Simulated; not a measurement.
Wurtzite CdSe, relaxed with r2SCAN: the symmetry is P6_3mc (No. 186, hexagonal); conventional cell a = 4.341 Å, c = 7.077 Å, 28.87 Å³ an atom. Cd has 4 Se at 2.66 Å; Se has 4 Cd at 2.66 Å. It was then strained (uniaxial along z, other directions held), atoms relaxed again within the symmetry left. Unstrained, HSE06 gives 1.544 eV (Γ, 6×6×4 mesh), and the band edges keep their places in every row. Stress is positive in compression. Non-magnetic throughout; all numbers are computed.

Axes as in this cell:
```
CELL_PARAMETERS angstrom
4.34072 0.00000 0.00000
-2.17036 3.75918 0.00000
0.00000 0.00000 7.07665
ATOMIC_POSITIONS crystal
Cd 0.33333 0.66667 0.99952
Cd 0.66667 0.33333 0.49952
Se 0.33333 0.66667 0.37548
Se 0.66667 0.33333 0.87548
```

```tsv
strain (%)	ε	ΔE_g, HSE06 (eV)	Δσ_zz, r2SCAN (GPa)	Δ(r2SCAN+SOC gap)
-4.0	-0.0400	+0.071	+3.33	+0.090
-3.0	-0.0300	+0.062	+2.49	+0.075
-2.0	-0.0200	+0.055	+1.65	+0.059
+1.0	+0.0100	-0.046	-0.80	-0.045
+2.0	+0.0200	-0.093	-1.59	-0.090
+3.0	+0.0300	-0.140	-2.37	-0.135
+4.0	+0.0400	-0.188	-3.12	-0.180
```

Q: Fit ΔE_g = a x + b x² to these rows by least squares, with x = ε.

A: The normal equations take Σx² = 5.900e-03, Σx³ = 1.000e-06, Σx⁴ = 7.070e-06, ΣxΔE = -1.984e-02 and Σx²ΔE = -2.772e-04, and give a = -3.36 eV, b = -38.7 eV; the largest residual is 0.010 eV.

Q: Fit the change of σ_zz in the same way.

A: Δσ_zz = -80.8 x + (66) x² GPa. The slope, 81 GPa, is C₃₃ in these axes.

Q: Predict the withheld row at -1.0 % (x = -0.0100).

A: ΔE_g ≈ -3.36 × (-0.0100) + (-38.7) × (-0.0100)² = +0.030 eV, and Δσ_zz ≈ +0.81 GPa. The runs give +0.044 eV and +0.83 GPa, off by +0.014 eV and +0.02 GPa.

Q: Fit the last column too (unstrained value 0.991 eV), and predict it for the withheld row.

A: Δ = -3.47 x + (-29.9) x² eV, which gives +0.032 eV at x = -0.0100; the run gives +0.043 eV. Its slope is 1.04 of HSE06's.

Only the levels marked +SOC include spin-orbit coupling.

The meshes of the hybrids are coarse, so their gaps aren't converged to the digits shown.

Timing: 27 timed runs behind this (inputs of 4 atoms) needed 12 s to 7.1 min of wall time each (median 22 s), on 2 threads of AMD EPYC 7R13 (Zen 3) or Arm Neoverse N1, plus one NVIDIA H100 GPU for 17 of the runs. Of these: r2SCAN single point (9 runs), 18 to 61 s each on 2 threads; HSE06 single point (9 runs), 50 s to 7.1 min each on 2 threads, plus one NVIDIA H100 GPU for 8 of the runs. Launch command of the longest: `dft run input.yaml --threads 2 --pin off --max-ram 2211MiB --backend cpu --events-out ev --progress --plain --runs-dir out`. Each time covers all that its run computed. The hosts were shared, and the program was a development build.
